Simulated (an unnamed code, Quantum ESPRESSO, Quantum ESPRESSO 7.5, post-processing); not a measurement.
# Gate doping of F-SiC-H chair, 1 layer

Aim: where the induced charge goes and how the bands change when F-SiC-H chair, 1 layer is doped by a gate.

Program: Quantum ESPRESSO 7.5. Level of theory: plane-wave DFT, PBE, GBRV ultrasoft pseudopotentials (geometry by the unnamed code with PAW datasets; geometry under PBE). Results are calculated unless marked as measured.

Report form: the programs' logs are mostly left out.

## (1) The structure

The cell holds 4 atoms: 1 H, 1 C, 1 Si and 1 F. Its edges and angles: a = 3.086 Å, b = 3.086 Å, c = 25.373 Å, α = 90.0°, β = 90.0°, γ = 120.0°. Vacuum lies along c.

This sheet is a model structure: its symmetry is held, and its stability is not tested here.

## (2) Geometry from the unnamed code

A relaxation in the unnamed code fixes the structure of this slab for the runs on it.

File input.yaml:

```yaml
crystal:
  lattice:
    - [3.0855, 0.0, 0.0]
    - [-1.54275, 2.6721213834, 0.0]
    - [0.0, 0.0, 25.3733333333]
  atoms:
    - { symbol: H, position: [0.6666666667, 0.3333333333, 0.4335260116] }
    - { symbol: C, position: [0.6666666667, 0.3333333333, 0.475696269] }
    - { symbol: Si, position: [0.3333333333, 0.6666666667, 0.500262743] }
    - { symbol: F, position: [0.3333333333, 0.6666666667, 0.5664739884] }
kpoints:
  mp_grid: { grid: [12, 12, 1] }
hamiltonian:
  xc: pbe
scf:
  occupations: { method: fermi_dirac, width: 0.05 }
  convergence: { dr2_threshold: 1.0e-08 }
efield:
  axis: 3
  dipole_correction: true
  ramp_position: 0.97
  ramp_width: 0.04
relax:
  f_tol: 0.01
  cell: { fix: [c, alpha, beta] }
output:
  write_potential: true
  write_density: true
  volumetric_format: npy
```

Started as:

```bash
$ dft run input.yaml --threads 2 --pin off --max-ram 4096MiB --backend cpu --events-out ev --progress --plain --runs-dir out
```

The job ended after 16 s (2 threads of Arm Neoverse V2, shared host; peak memory 0.41 GiB; 30 s of CPU time).

Relaxation path:

```
step  energy less that of the first step (eV)  largest force component (eV/Å)  pressure (GPa)  volume (Å³)
   1                                   0.0000                          2.4190           -0.47       209.20
   2                                  -0.1264                          1.5540           -0.42       214.95
   3                                  -0.1643                          0.1957            0.04       215.21
   4                                  -0.1651                          0.0270           -0.02       214.98
   5                                  -0.1651                          0.0016            0.00       214.96
  6*                                  -0.1697                          0.0021            0.03       214.96
```

Relaxation steps marked * repeat the geometry before them on a plane-wave basis chosen anew for their cell, so energy and pressure can jump there.

Forces are held to the 6 operations that the run works with; a distortion that breaks them can't arise in this run.

```
cell as run  before  after  change
      a (Å)   3.086  3.128  +1.4 %
      b (Å)   3.086  3.128  +1.4 %
```

The atoms that moved most (Å, along periodic axes as changes of fractional coordinates times the final cell, across vacuum about the mean position):

```
atom     dx     dy      dz  length
  F4  0.000  0.000  -0.084   0.084
  C2  0.000  0.000   0.061   0.061
  H1  0.000  0.000   0.024   0.024
```

The relaxed structure:

```xyz
4
Lattice="3.1277 0.0000 0.0000 -1.5638 2.7086 0.0000 0.0000 0.0000 25.3733" Properties=species:S:1:pos:R:3
H     1.5638    0.9029   11.0242
C     1.5638    0.9029   12.1315
Si    0.0000    1.8058   12.6916
F     0.0000    1.8058   14.2893
```

This step gave:

| Quantity | Value |
| --- | --- |
| free energy | -1712.5615 eV |
| Fermi energy | -2.675 eV |
| gap by band count | 3.527 eV |
| symmetry operations | 6 |
| dipole along the normal | -0.1998 e·Å |
| vacuum level at the upper face over a Fermi level inside the gap | 6.830 eV |
| vacuum level at the lower face over a Fermi level inside the gap | 2.562 eV |

## (3) Ground state: neutral sheet, no gate

The neutral sheet is the reference for densities and bands.

Level of this step: plane-wave DFT, PBE, GBRV ultrasoft pseudopotentials (Quantum ESPRESSO 7.5).

File g0.in:

```
&control
  prefix = 'g0'
  outdir = './out'
  pseudo_dir = './pseudo'
  calculation = 'scf'
  tprnfor = .true.
  tefield = .true.
  dipfield = .true.
/
&system
  ibrav = 0
  nat = 4
  ntyp = 4
  ecutwfc = 40
  ecutrho = 200
  occupations = 'smearing'
  smearing = 'fd'
  degauss = 0.004
  edir = 3
  emaxpos = 0.216586
  eopreg = 0.01
  eamp = 0.0
  nbnd = 14
/
&electrons
  conv_thr = 1e-07
  mixing_beta = 0.4
  electron_maxstep = 120
  mixing_mode = 'local-TF'
/
ATOMIC_SPECIES
  H   1.0080  h_pbe_v1.4.uspp.F.UPF
  C   12.0110  c_pbe_v1.2.uspp.F.UPF
  Si  28.0850  si_pbe_v1.uspp.F.UPF
  F   18.9984  f_pbe_v1.4.uspp.F.UPF
CELL_PARAMETERS angstrom
  3.12767242809598 0.00000000000000 0.00000000000000
  -1.56383621404799 2.70864377744728 0.00000000000000
  0.00000000000000 0.00000000000000 25.37333333330000
ATOMIC_POSITIONS crystal
  H   0.666666666667 0.333333333333 0.434481454119
  C   0.666666666667 0.333333333333 0.478119888269
  Si  0.333333333333 0.666666666667 0.500195505871
  F   0.333333333333 0.666666666667 0.563162163740
K_POINTS automatic
  12 12 1 0 0 0
```

Started as:

```bash
$ OMP_NUM_THREADS=1 mpirun -n 2 pw.x -nk 2 -in g0.in > g0.out
```

Hardware: 2 MPI ranks.

Numbers from this step:

* free energy: -966.3967 eV
* Fermi energy: -3.873 eV
* dipole along the normal: -0.2036 e·Å
* valence top, on the run's zero: -5.508 eV
* conduction bottom, on the run's zero: -1.967 eV
* gap by band count: 3.542 eV

The run needed 18 iterations to bring the estimated error under 1e-07 Ry.

## (4) Density by pp.x

plot_num = 0 writes the valence density.

File g0.rho.in:

```
&inputpp
  prefix = 'g0'
  outdir = './out'
  filplot = 'g0.rho.dat'
  plot_num = 0
/
```

Started as:

```bash
$ OMP_NUM_THREADS=1 mpirun -n 2 pp.x -in g0.rho.in > g0.rho.out
```

This step gave:

| Quantity | Value |
| --- | --- |
| electrons by integration | 16.00 e |

Mean over planes. Valence density, planar mean against z:

z (Å), valence density, planar mean (e/Å³) and a bar:
```
        8       0.00 
        9       0.00 
       10       0.01 
       11       0.17 #######
       12       0.55 #######################
       13       0.25 ###########
       14       0.70 ##############################
       15       0.12 #####
       16       0.00 
       17       0.00
```

Valence density in the ca plane at fractional y = 0.333, with atoms of H and C within 0.2 Å of it. It is the smooth field of the valence electrons, not physical close to the nuclei.

Values in e/Å³, 5 rows by 16 columns, each cell a mean:
```
0.0 0.0 0.0 0.0 0.0 0.3 0.9 0.6 0.1 0.0 0.0 0.0 0.0 0.0 0.0 0.0
0.0 0.0 0.0 0.0 0.0 1.0 1.5 0.9 0.0 0.0 0.0 0.0 0.0 0.0 0.0 0.0
0.0 0.0 0.0 0.0 0.0 0.3 0.9 0.6 0.1 0.0 0.0 0.0 0.0 0.0 0.0 0.0
0.0 0.0 0.0 0.0 0.0 0.0 0.3 0.3 0.2 0.1 0.0 0.0 0.0 0.0 0.0 0.0
0.0 0.0 0.0 0.0 0.0 0.0 0.3 0.3 0.2 0.1 0.0 0.0 0.0 0.0 0.0 0.0
```
Columns run along c (16.0 Å, from fractional 0.22 to 0.85 of the cell), rows up along a (3.1 Å). Atoms in or near the plane, at fractional coordinates: H at (0.43, 0.67), C at (0.48, 0.67).

## (5) Electrostatic potential

The neutral sheet's potential is written as the reference.

File g0.pot.in:

```
&inputpp
  prefix = 'g0'
  outdir = './out'
  filplot = 'g0.pot.dat'
  plot_num = 11
/
```

Started as:

```bash
$ OMP_NUM_THREADS=1 mpirun -n 2 pp.x -in g0.pot.in > g0.pot.out
```

## (6) Bands along a path: neutral sheet, no gate

A bands run reads the converged density and follows the path given under K_POINTS.

g0.bands.in is the input of step 3 with these lines changed:

```diff
@@ -1,7 +1,6 @@
 &control
-  prefix = 'g0'
+  prefix = 'g0.bands'
   outdir = './out'
   pseudo_dir = './pseudo'
-  calculation = 'scf'
-  tprnfor = .true.
+  calculation = 'bands'
   tefield = .true.
@@ -44,3 +43,7 @@
   F   0.333333333333 0.666666666667 0.563162163740
-K_POINTS automatic
-  12 12 1 0 0 0
+K_POINTS crystal_b
+4
+  0.0000000000 0.0000000000 0.0000000000 14
+  0.5000000000 0.0000000000 0.0000000000 14
+  0.3333333333 0.3333333333 0.0000000000 14
+  0.0000000000 0.0000000000 0.0000000000 1
```

Started as:

```bash
$ cp -r out/g0.save out/g0.bands.save
$ cp out/g0.xml out/g0.bands.xml
$ OMP_NUM_THREADS=1 mpirun -n 2 pw.x -nk 2 -in g0.bands.in > g0.bands.out
```

This step gave:

| Property | Result |
| --- | --- |
| valence top, on the run's zero | -5.511 eV |
| conduction bottom, on the run's zero | -1.970 eV |
| gap by band count | 3.541 eV |

Band numbers count within the set of bands kept for display. Electronic bands along the path, in eV, zero at the highest filled level of the SCF mesh; v1 is the highest filled band, c1 the lowest empty one:

```
  point     v4     v3     v2     v1    c1    c2    c3
      Γ  -3.04  -3.04   0.00   0.00  3.54  5.32  5.73
halfway  -3.49  -3.26  -2.54  -0.77  4.69  5.50  6.91
      M  -4.29  -3.48  -2.85  -1.32  4.41  6.30  7.64
halfway  -4.36  -3.93  -2.77  -2.29  5.60  7.44  7.95
      K  -4.77  -4.16  -3.01  -2.58  6.76  7.14  8.49
halfway  -3.81  -3.36  -2.56  -1.48  5.07  6.21  7.31
      Γ  -3.04  -3.04   0.00   0.00  3.54  5.32  5.73
```

Along this path the valence top lies at Γ and the conduction bottom at Γ.

## (7) SCF with pw.x: charge -0.0165 e against a gate

gate = .true. adds a charged plate at zgate that balances tot_charge; a barrier (block_1 to block_2, block_height) keeps the electrons off it, and dipfield leaves the far side free of field. Negative tot_charge adds electrons. The total energies that the log prints beside a gate are not used here.

g1.in is the input of step 3 with these lines changed:

```diff
@@ -1,3 +1,3 @@
 &control
-  prefix = 'g0'
+  prefix = 'g1'
   outdir = './out'
@@ -8,2 +8,3 @@
   dipfield = .true.
+  gate = .true.
 /
@@ -22,2 +23,8 @@
   eamp = 0.0
+  zgate = 0.228586
+  block = .true.
+  block_1 = 0.149764
+  block_2 = 0.307409
+  block_height = 2.0
+  tot_charge = -0.0165
   nbnd = 14
@@ -29,2 +36,3 @@
   mixing_mode = 'local-TF'
+  startingpot = 'file'
 /
```

Started as:

```bash
$ cp -r out/g0.save out/g1.save
$ OMP_NUM_THREADS=1 mpirun -n 2 pw.x -nk 2 -in g1.in > g1.out
```

This step gave:

| Quantity | Value |
| --- | --- |
| Fermi energy | -1.732 eV |

The run needed 13 iterations to bring the estimated error under 1e-07 Ry.

## (8) Density by pp.x

File g1.rho.in:

```
&inputpp
  prefix = 'g1'
  outdir = './out'
  filplot = 'g1.rho.dat'
  plot_num = 0
/
```

Started as:

```bash
$ OMP_NUM_THREADS=1 mpirun -n 2 pp.x -in g1.rho.in > g1.rho.out
```

This step gave:

| Quantity | Value |
| --- | --- |
| electrons by integration | 16.02 e |

The density integrates to 16.016 electrons, as the 16.02 of the input ask.

## (9) Electrostatic potential

The potential should show the barrier, the kink at the plate, the step of the dipole correction and a flat far side.

File g1.pot.in:

```
&inputpp
  prefix = 'g1'
  outdir = './out'
  filplot = 'g1.pot.dat'
  plot_num = 11
/
```

Started as:

```bash
$ OMP_NUM_THREADS=1 mpirun -n 2 pp.x -in g1.pot.in > g1.pot.out
```

Electrostatic potential energy of an electron, with the sawtooth; zero at the Fermi level. Table of potential energy, planar mean by z:

```
z (Å)  potential energy, planar mean (eV)
    0                                5.05
    1                                5.05
    2                                5.05
    3                                5.05
    4                                26.2
    5                                32.3
    6                                26.6
    7                                26.9
    8                              0.0798
    9                               0.398
   10                               0.486
   11                               -1.78
   12                               -13.7
   13                               -12.8
   14                               -3.62
   15                                3.96
   16                                5.03
   17                                5.05
   18                                5.05
   19                                5.05
   20                                5.05
   21                                5.05
   22                                5.05
   23                                5.05
   24                                5.05
   25                                5.05
```

## (10) Induced charge

The planar mean oscillates, so the rows of the table below give means over windows of 1 Å about each position, cut where the curve ends. Its maxima inside the range that stand out by 2 % of the span (Å: e/Å³): 10.1: 9.5e-4, 12.0: 1.5e-4, 13.4: 6.9e-5. Its minima: 11.4: -8.3e-5, 12.6: -1.5e-4.

Planar mean against z; means over each step:

z (Å), planar mean (e/Å³) and a bar from the least value:
```
        6    0.00000 #
        7    0.00000 #
        8    0.00014 #####
        9    0.00059 ####################
       10    0.00091 ##############################
       11    0.00028 ##########
       12    0.00003 ##
       13   -0.00003 
       14    0.00004 ##
       15   -0.00001 #
       16    0.00000 #
       17    0.00000 #
       18    0.00000 #
```

The running integral, electrons below z by z:

```
z (Å)  running integral, electrons below z (e/Å²)
  7.0                                      3.6e-8
  7.5                                      2.7e-6
  8.0                                      3.6e-5
  8.5                                      1.6e-4
  9.0                                      4.0e-4
  9.5                                      7.7e-4
 10.0                                     0.00123
 10.5                                     0.00168
 11.0                                     0.00192
 11.5                                     0.00191
 12.0                                     0.00195
 12.5                                     0.00194
 13.0                                     0.00189
 13.5                                     0.00192
 14.0                                     0.00194
 14.5                                     0.00195
 15.0                                     0.00195
 15.5                                     0.00195
 16.0                                     0.00195
 16.5                                     0.00195
 17.0                                     0.00195
 17.5                                     0.00195
 18.0                                     0.00195
 18.5                                     0.00195
 19.0                                     0.00195
 19.5                                     0.00195
 20.0                                     0.00195
 20.5                                     0.00195
 21.0                                     0.00195
 21.5                                     0.00195
 22.0                                     0.00195
 22.5                                     0.00195
 23.0                                     0.00195
 23.5                                     0.00195
 24.0                                     0.00195
 24.5                                     0.00195
 25.0                                     0.00195
```

## (11) SCF with pw.x: charge -0.0495 e against a gate

g2.in is the input of step 7 with these lines changed:

```diff
@@ -1,3 +1,3 @@
 &control
-  prefix = 'g1'
+  prefix = 'g2'
   outdir = './out'
@@ -28,3 +28,3 @@
   block_height = 2.0
-  tot_charge = -0.0165
+  tot_charge = -0.0495
   nbnd = 14
```

Started as:

```bash
$ cp -r out/g1.save out/g2.save
$ OMP_NUM_THREADS=1 mpirun -n 2 pw.x -nk 2 -in g2.in > g2.out
```

This step gave:

| Property | Result |
| --- | --- |
| Fermi energy | -1.968 eV |

## (12) Valence density

File g2.rho.in:

```
&inputpp
  prefix = 'g2'
  outdir = './out'
  filplot = 'g2.rho.dat'
  plot_num = 0
/
```

Started as:

```bash
$ OMP_NUM_THREADS=1 mpirun -n 2 pp.x -in g2.rho.in > g2.rho.out
```

Numbers from this step:

| Quantity | Value |
| --- | --- |
| electrons by integration | 16.05 e |

## (13) Electrostatic potential

plot_num = 11 writes the bare and Hartree potential. It leaves out exchange and correlation, which fade slowly, so it flattens close to the surface.

File g2.pot.in:

```
&inputpp
  prefix = 'g2'
  outdir = './out'
  filplot = 'g2.pot.dat'
  plot_num = 11
/
```

Started as:

```bash
$ OMP_NUM_THREADS=1 mpirun -n 2 pp.x -in g2.pot.in > g2.pot.out
```

## (14) Bands along a path: charge -0.0495 e against a gate

g2.bands.in is the input of step 6 with these lines changed:

```diff
@@ -1,3 +1,3 @@
 &control
-  prefix = 'g0.bands'
+  prefix = 'g2.bands'
   outdir = './out'
@@ -7,2 +7,3 @@
   dipfield = .true.
+  gate = .true.
 /
@@ -21,2 +22,8 @@
   eamp = 0.0
+  zgate = 0.228586
+  block = .true.
+  block_1 = 0.149764
+  block_2 = 0.307409
+  block_height = 2.0
+  tot_charge = -0.0495
   nbnd = 14
```

Started as:

```bash
$ cp -r out/g2.save out/g2.bands.save
$ cp out/g2.xml out/g2.bands.xml
$ OMP_NUM_THREADS=1 mpirun -n 2 pw.x -nk 2 -in g2.bands.in > g2.bands.out
```

Read from the output:

| Property | Result |
| --- | --- |
| valence top, on the run's zero | -5.191 eV |
| conduction bottom, on the run's zero | -2.094 eV |
| gap by band count | 3.097 eV |

Band numbers count within the set of bands kept for display. The electronic bands at the labelled points (eV, zero at the Fermi level; # counts the bands kept):

```
  point     #2     #3     #4     #5     #6    #7    #8    #9
      Γ  -6.25  -6.25  -3.22  -3.22  -0.13  2.13  3.64  5.08
halfway  -6.71  -6.46  -5.76  -3.99   1.02  2.28  4.17  5.78
      M  -7.50  -6.69  -6.07  -4.54   1.17  2.95  4.05  5.66
halfway  -7.57  -7.14  -5.99  -5.51   2.32  4.10  4.38  5.63
      K  -7.99  -7.37  -6.23  -5.80   3.46  3.86  4.98  6.05
halfway  -7.02  -6.58  -5.78  -4.70   1.39  2.98  4.70  5.33
      Γ  -6.25  -6.25  -3.22  -3.22  -0.13  2.13  3.64  5.08
```

An edge by band count lies at the Fermi level or within reach of the smearing, so that band is partly filled.

Along this path the valence top lies at Γ and the conduction bottom at Γ.

## (15) Induced charge

The planar mean oscillates, so the rows of the table below give means over windows of 1 Å about each position, cut where the curve ends. Its maxima inside the range that stand out by 2 % of the span (Å: e/Å³): 9.7: 0.00265, 12.0: 3.2e-4, 13.4: 1.3e-4. Its minima: 11.4: -2.1e-4, 12.6: -3.2e-4.

Table of planar mean by z; means over each step:

```
z (Å)  planar mean (e/Å³)
    6              4.0e-8
    7              1.3e-5
    8              6.0e-4
    9             0.00211
   10             0.00246
   11              5.9e-4
   12              6.8e-5
   13             -7.0e-5
   14              6.2e-5
   15             -5.8e-6
   16              3.6e-6
   17              6.4e-7
   18              6.6e-8
```

Table of running integral, electrons below z by z:

```
z (Å)  running integral, electrons below z (e/Å²)
    6                                           0
    7                                      1.2e-6
    8                                      1.7e-4
    9                                     0.00164
   10                                     0.00419
   11                                     0.00582
   12                                     0.00587
   13                                     0.00574
   14                                     0.00584
   15                                     0.00584
   16                                     0.00584
   17                                     0.00584
   18                                     0.00584
   19                                     0.00584
   20                                     0.00584
   21                                     0.00584
   22                                     0.00584
   23                                     0.00584
   24                                     0.00584
   25                                     0.00584
```

## (16) Ground state: charge -0.0989 e against a gate

g3.in is the input of step 11 with these lines changed:

```diff
@@ -1,3 +1,3 @@
 &control
-  prefix = 'g2'
+  prefix = 'g3'
   outdir = './out'
@@ -28,3 +28,3 @@
   block_height = 2.0
-  tot_charge = -0.0495
+  tot_charge = -0.0989
   nbnd = 14
```

Started as:

```bash
$ cp -r out/g2.save out/g3.save
$ OMP_NUM_THREADS=1 mpirun -n 2 pw.x -nk 2 -in g3.in > g3.out
```

This step gave:

```
Fermi energy : -2.309 eV
```

[end of part 1 of 2]

[Logs are printed without paths, hosts, clocks, repeated set-up lines and the standing remarks that a program may print on its own settings, such as how far it seeks lower states.]

[Hosts, paths, dates, database ids (printed as entryN), source tags and the programs' standing remarks are cut or masked in the printed files.]

[Maps of the electrostatic potential energy from the unnamed code leave out the sawtooth potential of an applied field or a dipole correction, so their vacuum need not be flat; planar profiles and work functions include it.]
